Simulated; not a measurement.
Level of theory: DFT PBE, scalar-relativistic, plane waves, PAW. All cells share a 420 eV cutoff and Γ-centred k meshes spaced about 0.3 Å⁻¹ or finer (0.25 for metals, 2π included). Collinear spin where magnetic atoms keep a moment. Cell and atoms relax within the symmetry of the start, first on a coarse mesh.

One candidate of a structure search for IrCl4 was a cell proposed by chemical analogy (I4/mmm), with a guessed size and parallel starting moments:

```cif
data_structure
_symmetry_space_group_name_H-M 'P 1'
_symmetry_Int_Tables_number 1
_cell_length_a 6.3886
_cell_length_b 6.3886
_cell_length_c 6.3886
_cell_angle_alpha 136.255
_cell_angle_beta 136.255
_cell_angle_gamma 63.586
_cell_volume 123.03
loop_
_atom_site_label
_atom_site_type_symbol
_atom_site_fract_x
_atom_site_fract_y
_atom_site_fract_z
_atom_site_occupancy
Ir1 Ir 0.00000 0.00000 0.00000 1
Cl1 Cl 0.78900 0.78900 0.00000 1
Cl2 Cl 0.21100 0.21100 0.00000 1
Cl3 Cl 0.50000 0.00000 0.50000 1
Cl4 Cl 0.00000 0.50000 0.50000 1
```

Question: What does it relax into?

Answer: It goes from I4/mmm at 24.6 Å³/atom to I4/mmm at 28.5 Å³/atom, with ferromagnetic moments up to 0.9 μB. Conventional cell: a = 4.882 Å, c = 11.968 Å. Ir is surrounded by 2 Cl at 2.25 Å and 4 Cl at 2.44 Å; Cl on a site of symmetry 4mm is surrounded by 1 Ir at 2.25 Å; Cl on a site of symmetry mmm is surrounded by 2 Ir at 2.44 Å.

```xyz
5
Lattice="-2.4411 2.4411 5.9838 2.4411 -2.4411 5.9838 2.4411 2.4411 -5.9838" Properties=species:S:1:pos:R:3 pbc="T T T"
Ir    0.0000    0.0000    0.0000
Cl    0.0000    0.0000    9.7142
Cl    0.0000    0.0000    2.2535
Cl    0.0000    2.4411    0.0000
Cl    2.4411    0.0000    0.0000
```

Question: Compare it with the best structure found for IrCl4 at this level.

Answer: It lies 272 meV/atom above the lowest cell, which is no proven ground state. Space group Cmmm (No. 65), orthorhombic, a = 8.414 Å, b = 9.474 Å, c = 3.515 Å. Ir is surrounded by 6 Cl at 2.29–2.37 Å; around Cl on a site of symmetry 2mm lies 1 Ir at 2.29 Å; Cl on a site of symmetry m2m is surrounded by 2 Ir at 2.37 Å. Counting Cl atoms around Ir (those within 1.25 times the shortest such distance or 1.15 times the sum of covalent radii, 1.27 where that leaves under three), the guess's end and the lowest cell both have Ir 6. The lowest cell has 28.0 Å³/atom and no gap on its mesh; the guess's end has none either.

Weakly bound directions are ill-defined at this level, which has no dispersion term (I4/mmm, Cmmm), and this can change margins and order among such cells. Spin–orbit coupling, which can matter for Ir, is left out. The magnetic state reached may not be the lowest. The guess's end is held by its symmetry and can be a saddle point. Some structure types and database cells were kept out of the candidates from the start, so a known form may be missing.

Cost: 3 of the runs behind this (PBE cell relaxation; inputs of 5 atoms) needed 18 s to 4.3 min of wall time each, on one thread of Intel Xeon 6975P-C (Granite Rapids). Launch command: `dft run input.yaml --threads 1 --pin off --max-ram 2560MiB --backend cpu --events-out ev --progress --plain --runs-dir out`. The hosts were shared, and the program was a development build.
